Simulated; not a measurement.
# BeS (rocksalt type): a single-point run

Wanted: a converged single-point run for BeS (rocksalt type), and a check of what comes out. The structure is shown as the input types it.

Computed with an electronic-structure code (DFT, LDA, all-electron LAPW, scalar-relativistic, unless a step's input says otherwise).

## Step 1: The system as given

It takes space group Fm-3m (No. 225, cubic). Conventional cell: a = 4.629 Å, b = 4.629 Å, c = 4.629 Å, α = 90.00°, β = 90.00°, γ = 90.00°. Be (site symmetry m-3m) is surrounded by 6 S at 2.31 Å. Around S (site symmetry m-3m) lie 6 Be at 2.31 Å.

Coordinates:

```cif
data_structure
_symmetry_space_group_name_H-M 'Fm-3m'
_symmetry_Int_Tables_number 225
_cell_length_a 4.6289
_cell_length_b 4.6289
_cell_length_c 4.6289
_cell_angle_alpha 90.000
_cell_angle_beta 90.000
_cell_angle_gamma 90.000
_cell_volume 99.18
loop_
_atom_site_label
_atom_site_type_symbol
_atom_site_symmetry_multiplicity
_atom_site_Wyckoff_symbol
_atom_site_fract_x
_atom_site_fract_y
_atom_site_fract_z
_atom_site_occupancy
Be1 Be 4 a 0.00000 0.00000 0.00000 1
S1 S 4 b 0.50000 0.00000 0.00000 1
```

## Step 2: Input and run

The input, input.yaml:

```yaml
crystal:
  lattice:
    - [0.0, 2.3144614809, 2.3144614809]
    - [2.3144614809, 0.0, 2.3144614809]
    - [2.3144614809, 2.3144614809, 0.0]
  atoms:
    - { symbol: Be, position: [0.0, 0.0, 0.0] }
    - { symbol: S, position: [0.5, 0.5, 0.5] }
kpoints:
  mp_grid: { grid: [1, 1, 1] }
  band_path:
    path:
      - [0.0, 0.0, 0.0]
      - [0.5, 0.0, 0.5]
      - [0.625, 0.25, 0.625]
      - [0.375, 0.375, 0.75]
      - [0.0, 0.0, 0.0]
      - [0.5, 0.5, 0.5]
      - [0.5, 0.25, 0.75]
      - [0.5, 0.0, 0.5]
    npoints: 5
scf:
  occupations: { method: fermi_dirac, width: 0.08 }
  max_iter: 60
hamiltonian:
  xc: lda
  pseudopotentials: { kind: all_electron, lapw: { basis_error: 0.001 } }
output:
  forces: true
  stress: true
  eigenvalues: true
```

Command:

```bash
$ dft run input.yaml --threads 1 --pin off --max-ram 2048MiB --backend cpu --events-out ev --progress --plain --runs-dir out
```

Q: Will this input give a usable result? If not, why, and what should change?

The program finished normally. It gives a pressure of 92 GPa, which is large; a structure far from rest gives such values too, whatever the setting.

Look at the input: kpoints.mp_grid.grid is [1, 1, 1]. The zone is sampled at a single point, which suits only large cells or molecules.

Run again and compare: set kpoints.mp_grid.grid to [13, 13, 13].

Time and hardware: of two timed runs behind this (inputs of 2 atoms), the shorter took 1.5 s of wall time and the longer 4.9 s, on one thread of Arm Neoverse V1. The hosts were shared, so the times are rough. The program was a development build.
